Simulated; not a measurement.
Computed with DFT PBE, scalar-relativistic, plane waves, PAW. Settings: cutoff 420 eV, Γ-centred meshes spaced at most about 0.3 Å⁻¹, and about 0.25 Å⁻¹ or finer for metals (2π included), Gaussian smearing. No spin polarisation.

Temperature and zero-point effects are left out.

Problem. Order these relaxed structures of In4TeS by energy, lowest first, with the energy over the lowest of them.
A.

```cif
data_structure
_symmetry_space_group_name_H-M 'P-6m2'
_symmetry_Int_Tables_number 187
_cell_length_a 7.6456
_cell_length_b 7.6456
_cell_length_c 6.1897
_cell_angle_alpha 90.000
_cell_angle_beta 90.000
_cell_angle_gamma 120.000
_cell_volume 313.34
loop_
_atom_site_label
_atom_site_type_symbol
_atom_site_symmetry_multiplicity
_atom_site_Wyckoff_symbol
_atom_site_fract_x
_atom_site_fract_y
_atom_site_fract_z
_atom_site_occupancy
In1 In 3 k 0.52907 0.47093 0.50000 1
In2 In 1 c 0.33333 0.66667 0.00000 1
Te1 Te 1 b 0.00000 0.00000 0.50000 1
S1 S 1 d 0.33333 0.66667 0.50000 1
```

B.

```cif
data_structure
_symmetry_space_group_name_H-M 'P4/mmm'
_symmetry_Int_Tables_number 123
_cell_length_a 3.7594
_cell_length_b 3.7594
_cell_length_c 11.8925
_cell_angle_alpha 90.000
_cell_angle_beta 90.000
_cell_angle_gamma 90.000
_cell_volume 168.08
loop_
_atom_site_label
_atom_site_type_symbol
_atom_site_symmetry_multiplicity
_atom_site_Wyckoff_symbol
_atom_site_fract_x
_atom_site_fract_y
_atom_site_fract_z
_atom_site_occupancy
In1 In 2 h 0.50000 0.50000 0.16029 1
In2 In 2 g 0.00000 0.00000 0.63388 1
Te1 Te 1 a 0.00000 0.00000 0.00000 1
S1 S 1 d 0.50000 0.50000 0.50000 1
```

Solution. B (0 meV/atom), A (460 meV/atom). Forms: B P4/mmm; A P-6m2. Counting S or Te atoms around In (for each partner element, those within 1.25 times its shortest distance or 1.15 times the sum of covalent radii, where it is the nearest in units of that sum or under 1.3; the shortest distance is added where it exceeds 1.18 times the sum of covalent radii; a slash parts the counts of unlike sites): B has In 4/4 from 3.1 Å; A has In 1/2 from 3.1 Å. Both come from invented guesses.

Weakly bound directions are ill-defined at this level, which has no dispersion term (P4/mmm), and this can change margins and order among such cells. These runs have no spin–orbit coupling, which can matter for Te. Cells relaxed within their symmetry can be saddle points. Some candidate types were left out of the draw beforehand, so a known form may be missing.
